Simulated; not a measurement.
Computed with an electronic-structure code, DFT PBE, scalar-relativistic, plane waves, PAW. All cells share a 420 eV cutoff and Γ-centred k meshes spaced at most about 0.3 Å⁻¹ (about 0.25 or finer for metals, 2π included). No spin polarisation.

These are static total energies at zero pressure.

Problem. Which of these relaxed structures of Hf4F3 is the lowest in energy?
1.

```
CELL_PARAMETERS angstrom
3.18040 0.00000 0.00000
-1.59020 2.75431 0.00000
0.00000 0.00000 14.09445
ATOMIC_POSITIONS crystal
Hf 0.66667 0.33333 0.87113
Hf 0.33333 0.66667 0.12887
Hf 0.66667 0.33333 0.29832
Hf 0.33333 0.66667 0.70168
F 0.00000 0.00000 0.00000
F 0.33333 0.66667 0.39728
F 0.66667 0.33333 0.60272
```

2.

```
CELL_PARAMETERS angstrom
4.99240 0.00000 0.00000
0.00000 4.99240 0.00000
0.00000 0.00000 4.99240
ATOMIC_POSITIONS crystal
Hf 0.29241 0.70759 0.29241
Hf 0.70759 0.29241 0.29241
Hf 0.29241 0.29241 0.70759
Hf 0.70759 0.70759 0.70759
F 0.00000 0.00000 0.50000
F 0.50000 0.00000 0.00000
F 0.00000 0.50000 0.00000
```

Solution. 1. The other, cell 2, lies 152 meV/atom higher. Forms: cell 1 P-3m1; cell 2 P-43m. Counting F atoms around Hf (those within 1.25 times the shortest such distance or 1.15 times the sum of covalent radii, 1.27 where that leaves under three): cell 1 has Hf 3; cell 2 has Hf 3. Both come from invented guesses.

These runs have no spin–orbit coupling, which can matter for Hf. In P-3m1, P-43m an odd number of electrons in the primitive cell allows no gap without spin; a larger cell or a magnetic state could open one. A magnetic state wasn't ruled out in cells without spin, among them P-3m1, P-43m. Cells relaxed within their symmetry can be saddle points. Some structure types and database cells were kept out of the candidates from the start, so a known form may be missing.
